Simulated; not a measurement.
**Forms of Li₄TmGe: one energy to predict**

The calculation used DFT PBE, scalar-relativistic, plane waves, PAW, and for the lanthanide a 4f-in-core norm-conserving potential. All cells share a 690 eV cutoff and Γ-centred k meshes spaced at most about 0.3 Å⁻¹ (about 0.25 or finer for metals, 2π included). No spin polarisation.

All energies are static (0 K, no zero-point motion). Rows are sorted by volume; energies count from the lowest form computed. Coordination counts Li or Tm atoms around Ge (for each partner element, those within 1.25 times its shortest distance or 1.15 times the sum of covalent radii, where it is the nearest in units of that sum or under 1.3; a plus sign parts groups by distance over the sum of covalent radii).

```tsv
row	form	source	atoms	coordination	V (Å³/atom)	gap on mesh (eV)	ΔE (meV/atom)
1	Cmmm	invented	6	Ge 12	17.9	0	59
2	P6/mmm	invented	6	Ge 2+12	18.3	0	6
3	P-6m2	invented	6	Ge 12	18.3	0	18
4	Cmmm	invented	6	Ge 4+8	19.7	0	0
5	C2/m	invented	6	Ge 4+8	20.3	0	?
6	Pmmm	invented	6	Ge 4+4	21.5	0	75
```

The cell of row 5:

```xyz
6
Lattice="2.9192 -2.8820 0.0000 2.9192 2.8820 0.0000 -1.9507 0.0000 7.2406" Properties=species:S:1:pos:R:3 pbc="T T T"
Li    3.5776    1.5171    1.2545
Li    0.3101    1.5171    5.9860
Li    0.3101   -1.5171    5.9860
Li    3.5776   -1.5171    1.2545
Tm   -0.9754    0.0000    3.6203
Ge    1.9438    0.0000    3.6203
```

Q: How far above the lowest form does the open row lie?

A: 23 meV/atom, which puts it level, within the accuracy, with row 3 and below row 1. Counting Li or Tm atoms around Ge, row 5 and the lowest form (row 4) both have Ge 4+8.

An observed structure of this formula, if there is one, may be missing.

For metals, differences of a few meV/atom aren't resolved. Cells relaxed within their symmetry can be saddle points. Some candidate types were left out of the draw beforehand, so a known form may be missing.

The lanthanide is trivalent by construction, without f bands, f moments or other valences.
